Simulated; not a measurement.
# ZrIr2: rattling a relaxed structure

The cell was reached from a generator's guess, though it ends in a space group that the part of the Crystallography Open Database at hand lists for this formula.

The calculation used DFT PBE, scalar-relativistic, plane waves, PAW. Settings: cutoff 420 eV, Γ-centred mesh 8×8×8 on the computed 6-atom cell, Gaussian smearing of 0.10 eV; no spin polarisation.

The cell below (6 atoms, space group Fd-3m (No. 227)) is relaxed within its symmetry.

```
Zr Ir
1.0
     0.00000    3.71133    3.71133
     3.71133    0.00000    3.71133
     3.71133    3.71133    0.00000
Zr Ir
2 4
Direct
  0.50000 0.50000 0.50000
  0.75000 0.75000 0.75000
  0.12500 0.12500 0.12500
  0.62500 0.12500 0.12500
  0.12500 0.12500 0.62500
  0.12500 0.62500 0.12500
```

For the test it was strained at random (σ = 1.5 % a component), the atoms were moved at random (σ = 0.15 Å), and all was relaxed again on a coarse 6×6×6 mesh (in the run’s order of axes) with 0.20 eV smearing, with no symmetry imposed.

These runs have no spin–orbit coupling, which can matter for Ir.

Problem. Is the structure stable against such a distortion?

Solution. It doesn't return. The energy falls by 47 meV/atom on that mesh, the volume changes by -0.4 %, and the end has space group I-42d (No. 122) at a loose tolerance. Relaxed again on an 8×8×8 mesh with 0.10 eV smearing, the new structure lies 49 meV/atom below the first (mesh in the axes of the run's cell; the cell below is made exact in the group named). Space group I-42d (No. 122), tetragonal, a = 5.244 Å, c = 7.406 Å. Zr is surrounded by 4 Ir at 2.85 Å, 4 Ir at 3.08 Å, 4 Zr at 3.21 Å and 4 Ir at 3.31 Å; Ir is surrounded by 6 Ir at 2.65–2.68 Å, 2 Zr at 2.85 Å, 2 Zr at 3.08 Å and 2 Zr at 3.31 Å.

```
Zr Ir
1.0
    -2.62224    2.62224    3.70277
     2.62224   -2.62224    3.70277
     2.62224    2.62224   -3.70277
Zr Ir
2 4
Direct
  0.00000 0.00000 0.00000
  0.75000 0.25000 0.50000
  0.42614 0.62500 0.30114
  0.32386 0.12500 0.69886
  0.37500 0.67614 0.80114
  0.87500 0.57386 0.19886
```

Wall times with 6 atoms in the input, where recorded: PBE single point, 2.2 s on 4 threads; PBE cell relaxation (3 runs), 24 s to 2.1 min each on 1 to 4 threads. They ran on Intel Xeon Platinum 8259CL (Skylake/Cascade Lake). Launch command of the longest: `dft run input.yaml --threads 4 --pin off --max-ram 10240MiB --backend cpu --events-out ev --progress --plain --runs-dir out`. Each time covers all that its run computed. The hosts were shared with other jobs. The program was a development build.
